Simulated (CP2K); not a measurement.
Runs of CP2K 2026.2 on TiO. The structure is cubic, space group F-43m (No. 216). The conventional cell has a = 4.939 Å, b = 4.939 Å, c = 4.939 Å, α = 90.00°, β = 90.00°, γ = 90.00°. Ti (site symmetry -43m) has 4 O at 2.14 Å as nearest neighbours. Around O (site symmetry -43m) lie 4 Ti at 2.14 Å. The cell comes from a database or a generator and needn't be the stable form of this composition.

```tsv
level	gap on the mesh (eV)	pressure (GPa)
LDA	none	-28.6
RPBE	none	(a)
WC	none	-25.3
PBEsol	none	-25.3
PBE	none	-21.2
```

Alike in all rows: task band structure; potentials or basis POTENTIAL_UZH Ti GTH-PBE-q12, O GTH-PBE-q6; TZVP-MOLOPT-PBE-GTH basis; no spin polarisation; cell as given; k mesh 9 × 9 × 9; smearing fermi-dirac 0.05 eV.

Task: Fill in the values left out.

Result: (a) -18.2.

Caveats: the basis of atomic orbitals isn't converged, which shifts pressures, moduli and gaps; semilocal functionals often make such compounds metallic where correlation or magnetic order opens a gap, which also shifts bond lengths; the potentials were made for another functional, which shifts forces and pressure (some runs); the pressure on the cell as given is tens of GPa (some runs).

A k mesh can miss the band edges.

A gap of «none» marks a metal or a gap under the smearing width.

Not every run made on this cell is shown here.

Wall times with 2 atoms in the input: LDA band structure, 51 s; PBEsol band structure, 54 s; WC band structure, 54 s; PBE band structure, 56 s; RPBE band structure, 60 s. They ran on one thread of Arm Neoverse V1. Launch command: `OMP_NUM_THREADS=1 cp2k.psmp -i tio_bands.inp -o tio_bands.out`. The times give a sense of scale, and aren't a controlled comparison. The hosts were shared, so the times are rough.
